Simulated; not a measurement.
**Deforming CdO**

```
Cd O
1.0
     0.00000    2.56708    2.56708
     2.56708    0.00000    2.56708
     2.56708    2.56708    0.00000
Cd O
1 1
Cartesian
  0.0000 0.0000 0.0000
  1.2835 1.2835 1.2835
```

Atom numbers follow the list: Cd1, O2.

The cell was built from the zincblende type and relaxed in the same program, and has space group F-43m; it needn't be a known or the stable phase.

Theory: DFT, PBE, all-electron PAW with datasets made for the crystal, scalar-relativistic.

Settings: a Γ-centred 13×13×13 k mesh, Fermi–Dirac smearing of 0.05 eV, cutoff 360 eV (chosen by the program for this cell), no spin polarisation.

The unchanged cell is at 0.08 GPa, so energy changes include a term −P ΔV where the volume moves.

In a metal, stresses and small energies carry noise from the k mesh.

x, y and z are the Cartesian axes of the cell as listed; fractional coordinates follow a strain, and an engineering shear is twice the off-diagonal strain component.

Task: One change gave: energy change under 1 meV/atom; stress change (xx, yy, zz, yz, xz, xy) -0.14, -0.14, 0.20, 0.00, 0.00, 0.00 GPa, compression positive. Which change was it?
A. x and y strained by -2 %, z held
B. z strained by -1.5 % at fixed volume
C. atom 2 (O) moved by (0.0000, 0.0000, 0.0300) Å

Result: B. For x and y strained by -2 %, z held: energy change +9 meV/atom; stress change (xx, yy, zz, yz, xz, xy) 4.17, 4.17, 3.94, 0.00, 0.00, 0.00 GPa, compression positive. For atom 2 (O) moved by (0.0000, 0.0000, 0.0300) Å: energy change +1 meV/atom; stress change (xx, yy, zz, yz, xz, xy) 0.06, 0.06, 0.00, 0.00, 0.00, -0.92 GPa, compression positive; change of the force on O2 (0.000, 0.000, -0.150) eV/Å.

Task: What force constant does this one finite step give for O2 along its displacement (all its periodic images move with it)?

Result: k = −ΔF·u/|u|² = 4.99 eV/Å², so the force pulls the atom back.

Cost: 4 timed runs behind this (inputs of 2 atoms) took 17 to 51 s of wall time each, on one thread of Arm Neoverse V1 or Arm Neoverse V2. Launch command: `dft run input.yaml --threads 1 --pin off --max-ram 2048MiB --backend cpu --events-out ev --progress --plain --runs-dir out`. The hosts were shared with other jobs. The program was a development build.
